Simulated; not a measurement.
Input, command and steps of a relaxation.

```yaml
crystal:
  lattice:
    - [5.2373605244, 0.0, 0.0]
    - [-2.6186802622, 4.535687263, 0.0]
    - [0.0, 0.0, 9.1497981578]
  atoms:
    - { symbol: Ba, position: [0.3333333333, 0.6666666667, 0.25] }
    - { symbol: Ba, position: [0.6666666667, 0.3333333333, 0.75] }
    - { symbol: P, position: [0.0, 0.0, 0.25] }
    - { symbol: P, position: [0.0, 0.0, 0.75] }
    - { symbol: P, position: [0.3333333333, 0.6666666667, 0.5833] }
    - { symbol: P, position: [0.6666666667, 0.3333333333, 0.0833] }
    - { symbol: P, position: [0.3333333333, 0.6666666667, 0.9167] }
    - { symbol: P, position: [0.6666666667, 0.3333333333, 0.4167] }
basis:
  ecutwfc: 420
kpoints:
  mp_grid: { grid: [6, 6, 2] }
hamiltonian:
  xc: pbe
scf:
  occupations: { method: gaussian, width: 0.1 }
  lower_state_search: "off"
output:
  forces: true
  stress: true
  eigenvalues: true
relax:
  adjacent_minimum: "off"
  f_tol: 0.04
  max_steps: 70
  cell: { stress_tol: 0.4 }
```

```bash
dft run input.yaml --threads 1 --pin off --max-ram 2560MiB --backend cpu --events-out ev --progress --plain --runs-dir out
```

Computed with DFT PBE, scalar-relativistic, plane waves, PAW.

Of 9 frames 9 are shown, positions in Å and forces in eV/Å; the SCF threshold varies from step to step. Steps run on the plane waves of an earlier cell, with a Pulay correction in the pressure. The basis is chosen afresh for the last frame, the zero of the energies, and at times for earlier ones too; energy and pressure step there, also at an unchanged geometry. The mark taken_back stands on steps that the optimiser undid.

```xyz
8
Lattice="5.2374 0.0000 0.0000 -2.6187 4.5357 0.0000 0.0000 0.0000 9.1498" Properties=species:S:1:pos:R:3:forces:R:3 pbc="T T T" step=1 free_energy_over_end_meV_per_atom=428.90 pressure_GPa=-2.87
Ba    0.0000    3.0238    2.2875    0.0000    0.0000    0.0000
Ba    2.6187    1.5119    6.8623    0.0000    0.0000    0.0000
P     0.0000    0.0000    2.2875    0.0000    0.0000    0.0000
P     0.0000    0.0000    6.8623    0.0000    0.0000    0.0000
P     0.0000    3.0238    5.3371    0.0000    0.0000    0.9560
P     2.6187    1.5119    0.7622    0.0000    0.0000    0.9560
P     0.0000    3.0238    8.3876    0.0000    0.0000   -0.9560
P     2.6187    1.5119    3.8127    0.0000    0.0000   -0.9560
8
Lattice="5.0694 0.0000 0.0000 -2.5347 4.3902 0.0000 0.0000 0.0000 9.1324" Properties=species:S:1:pos:R:3:forces:R:3 pbc="T T T" step=2 free_energy_over_end_meV_per_atom=317.42 pressure_GPa=-0.33
Ba    0.0000    2.9268    2.2831    0.0000    0.0000    0.0000
Ba    2.5347    1.4634    6.8493    0.0000    0.0000    0.0000
P     0.0000    0.0000    2.2831    0.0000    0.0000    0.0000
P     0.0000    0.0000    6.8493    0.0000    0.0000    0.0000
P     0.0000    2.9268    5.4887    0.0000    0.0000    1.5767
P     2.5347    1.4634    0.9225    0.0000    0.0000    1.5767
P     0.0000    2.9268    8.2099    0.0000    0.0000   -1.5767
P     2.5347    1.4634    3.6437    0.0000    0.0000   -1.5767
8
Lattice="4.9320 0.0000 0.0000 -2.4660 4.2712 0.0000 0.0000 0.0000 9.0366" Properties=species:S:1:pos:R:3:forces:R:3 pbc="T T T" step=3 free_energy_over_end_meV_per_atom=197.45 pressure_GPa=5.19
Ba    0.0000    2.8475    2.2591    0.0000    0.0000    0.0000
Ba    2.4660    1.4237    6.7774    0.0000    0.0000    0.0000
P     0.0000    0.0000    2.2591    0.0000    0.0000    0.0000
P     0.0000    0.0000    6.7774    0.0000    0.0000    0.0000
P     0.0000    2.8475    5.6234    0.0000    0.0000    1.3638
P     2.4660    1.4237    1.1052    0.0000    0.0000    1.3638
P     0.0000    2.8475    7.9314    0.0000    0.0000   -1.3638
P     2.4660    1.4237    3.4131    0.0000    0.0000   -1.3638
8
Lattice="4.9088 0.0000 0.0000 -2.4544 4.2512 0.0000 0.0000 0.0000 8.9536" Properties=species:S:1:pos:R:3:forces:R:3 pbc="T T T" step=4 free_energy_over_end_meV_per_atom=326.77 pressure_GPa=15.10 taken_back
Ba    0.0000    2.8341    2.2384    0.0000    0.0000    0.0000
Ba    2.4544    1.4171    6.7152    0.0000    0.0000    0.0000
P     0.0000    0.0000    2.2384    0.0000    0.0000    0.0000
P     0.0000    0.0000    6.7152    0.0000    0.0000    0.0000
P     0.0000    2.8341    5.7661    0.0000    0.0000   -5.6828
P     2.4544    1.4171    1.2893    0.0000    0.0000   -5.6828
P     0.0000    2.8341    7.6643    0.0000    0.0000    5.6828
P     2.4544    1.4171    3.1875    0.0000    0.0000    5.6828
8
Lattice="5.0370 0.0000 0.0000 -2.5185 4.3621 0.0000 0.0000 0.0000 8.8095" Properties=species:S:1:pos:R:3:forces:R:3 pbc="T T T" step=5 free_energy_over_end_meV_per_atom=100.78 pressure_GPa=4.22
Ba    0.0000    2.9081    2.2024    0.0000    0.0000    0.0000
Ba    2.5185    1.4540    6.6071    0.0000    0.0000    0.0000
P     0.0000    0.0000    2.2024    0.0000    0.0000    0.0000
P     0.0000    0.0000    6.6071    0.0000    0.0000    0.0000
P     0.0000    2.9081    5.5140    0.0000    0.0000    0.6639
P     2.5185    1.4540    1.1092    0.0000    0.0000    0.6639
P     0.0000    2.9081    7.7003    0.0000    0.0000   -0.6639
P     2.5185    1.4540    3.2955    0.0000    0.0000   -0.6639
8
Lattice="5.1679 0.0000 0.0000 -2.5839 4.4755 0.0000 0.0000 0.0000 8.6448" Properties=species:S:1:pos:R:3:forces:R:3 pbc="T T T" step=6 free_energy_over_end_meV_per_atom=43.00 pressure_GPa=2.84
Ba    0.0000    2.9837    2.1612    0.0000    0.0000    0.0000
Ba    2.5839    1.4918    6.4836    0.0000    0.0000    0.0000
P     0.0000    0.0000    2.1612    0.0000    0.0000    0.0000
P     0.0000    0.0000    6.4836    0.0000    0.0000    0.0000
P     0.0000    2.9837    5.4228    0.0000    0.0000    0.1969
P     2.5839    1.4918    1.1004    0.0000    0.0000    0.1969
P     0.0000    2.9837    7.5444    0.0000    0.0000   -0.1969
P     2.5839    1.4918    3.2220    0.0000    0.0000   -0.1969
8
Lattice="5.3443 0.0000 0.0000 -2.6721 4.6283 0.0000 0.0000 0.0000 8.4841" Properties=species:S:1:pos:R:3:forces:R:3 pbc="T T T" step=7 free_energy_over_end_meV_per_atom=7.66 pressure_GPa=1.48
Ba    0.0000    3.0855    2.1210    0.0000    0.0000    0.0000
Ba    2.6721    1.5428    6.3630    0.0000    0.0000    0.0000
P     0.0000    0.0000    2.1210    0.0000    0.0000    0.0000
P     0.0000    0.0000    6.3630    0.0000    0.0000    0.0000
P     0.0000    3.0855    5.3287    0.0000    0.0000   -0.0040
P     2.6721    1.5428    1.0866    0.0000    0.0000   -0.0040
P     0.0000    3.0855    7.3974    0.0000    0.0000    0.0040
P     2.6721    1.5428    3.1554    0.0000    0.0000    0.0040
8
Lattice="5.4516 0.0000 0.0000 -2.7258 4.7213 0.0000 0.0000 0.0000 8.5046" Properties=species:S:1:pos:R:3:forces:R:3 pbc="T T T" step=8 free_energy_over_end_meV_per_atom=0.18 pressure_GPa=0.27
Ba    0.0000    3.1475    2.1262    0.0000    0.0000    0.0000
Ba    2.7258    1.5738    6.3785    0.0000    0.0000    0.0000
P     0.0000    0.0000    2.1262    0.0000    0.0000    0.0000
P     0.0000    0.0000    6.3785    0.0000    0.0000    0.0000
P     0.0000    3.1475    5.3512    0.0000    0.0000   -0.0001
P     2.7258    1.5738    1.0989    0.0000    0.0000   -0.0001
P     0.0000    3.1475    7.4057    0.0000    0.0000    0.0001
P     2.7258    1.5738    3.1534    0.0000    0.0000    0.0001
8
Lattice="5.4516 0.0000 0.0000 -2.7258 4.7213 0.0000 0.0000 0.0000 8.5046" Properties=species:S:1:pos:R:3:forces:R:3 pbc="T T T" step=9 free_energy_over_end_meV_per_atom=0.00 pressure_GPa=0.29
Ba    0.0000    3.1475    2.1262    0.0000    0.0000    0.0000
Ba    2.7258    1.5738    6.3785    0.0000    0.0000    0.0000
P     0.0000    0.0000    2.1262    0.0000    0.0000    0.0000
P     0.0000    0.0000    6.3785    0.0000    0.0000    0.0000
P     0.0000    3.1475    5.3512    0.0000    0.0000   -0.0003
P     2.7258    1.5738    1.0989    0.0000    0.0000   -0.0003
P     0.0000    3.1475    7.4057    0.0000    0.0000    0.0003
P     2.7258    1.5738    3.1534    0.0000    0.0000    0.0003
```

The start puts this composition into another compound's structure type, which needn't suit it. At the end the space group is P6_3/mmc (tolerance 0.05 Å).

The run took 67 s on 1 thread of Arm Neoverse V1, with other jobs on the host, peak memory 0.47 GiB.

The k mesh is coarse.